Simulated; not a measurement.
# BaO in the antiNiAs structure: what the numbers say

The computed numbers are results of PBE, scalar-relativistic (no spin polarisation) in a plane-wave PAW code at 420 eV, 10×10×6 k-mesh, Gaussian smearing of 0.05 eV. The datasets are the program's generated set soft_2.

This is a trial structure: the heavier alkaline earths' oxides and chalcogenides take the rock-salt structure.

The relaxed structure (symmetry read at 0.01 Å). The structure is hexagonal, space group P6_3/mmc (No. 194). Conventional cell: a = 3.813 Å, b = 3.813 Å, c = 6.642 Å, α = 90.00°, β = 90.00°, γ = 120.00°. Ba (site symmetry -6m2) has 6 O at 2.76 Å as nearest neighbours. Around O (site symmetry -3m) lie 6 Ba at 2.76 Å. (Shells end 15 % past the nearest neighbour.)

Q: Should it be a metal or an insulator?

A: Formal charges Ba²⁺, O²⁻ balance and leave closed shells on every ion, so a band insulator is expected, and the gap is 2.52 eV.

Q: What fixes the bond lengths?

A: Shannon's ionic radii give a check on the bond lengths: Ba²⁺ with 6 neighbours 1.35 Å + O²⁻ 1.40 Å = 2.75 Å against a computed mean of 2.76 Å. Sums and bonds agree within 3 %, so ion sizes set the bond lengths.

Q: How ionic is it?

A: Bader charges against formal ones: Ba +1.42 (+2), O −1.42 (−2). The cations give up 71 % of the formal charge; Bader charges stay under formal ones because the anions' density reaches into the cations' basins.

Q: How stiff is it, in energy terms?

A: B0·V0 = 67.2 GPa × 20.91 Å³ = 8.78 eV/atom sets the scale: near the minimum ΔE ≈ ½ B0 V0 x², with x = V/V0 − 1, and a pressure of 0.7 GPa squeezes the volume by about 1 %. At the ends of the curve: x = −5.5 % predicts 13.3 meV/atom and the run gives 14.7; x = +10.0 % predicts 43.9 meV/atom and the run gives 36.9. The lopsidedness is anharmonic: atoms resist being pushed together more than being pulled apart.

Q: Which Debye temperature follows from the elastic moduli?

A: K = 67 GPa and G = 27 GPa (Hill). With a density of 6.089 g/cm³ (mean mass 76.7 u, 20.91 Å³/atom), K = 67.5 and G = 26.75 GPa from the unrounded constants, v_l = √((K + 4G/3)/ρ) = 4120 m/s and v_t = √(G/ρ) = 2100 m/s. The mean [(1/v_l³ + 2/v_t³)/3]^(−1/3) is 2350 m/s, and θ_D = (ħ/k_B)(6π²/V)^(1/3) v_m ≈ 250 K, with V the volume an atom.

All results together:

| Property | Result |
| --- | --- |
| Volume | 20.91 Å³/atom |
| Band gap | 2.52 eV |
| Smallest direct gap | 2.56 eV |
| Bader charges | Ba 1.42; O -1.42 e |
| Formation energy from the elements (0 K, uncorrected) | -2.50 eV/atom |
| Bulk modulus (Birch–Murnaghan) | 67 GPa |
| Pressure derivative B0′ | 4.4 |
| Shear modulus (Hill) | 27 GPa |
| Young's modulus | 71 GPa |
| Poisson's ratio | 0.32 |
| Elastically stable | yes |

Semilocal functionals underestimate band gaps, commonly by a third or more. Scalar-relativistic only: spin–orbit splittings of the heavy atoms' levels are missing.

Wall-clock times with 4 atoms in the input, where recorded: PBE fixed-volume relaxation (7 runs), 6.5 to 14 s each; PBE single point, 25 s; PBE elastic-constant run, 93 s. They ran on 2 threads of Arm Neoverse V1. Launch command: `dft run input.yaml --threads 2 --pin off --max-ram 2662MiB --backend cpu --events-out ev --progress --plain --runs-dir out`. The times give a sense of scale, and aren't a controlled comparison. The hosts were shared, so the times are rough. The program was a development build.
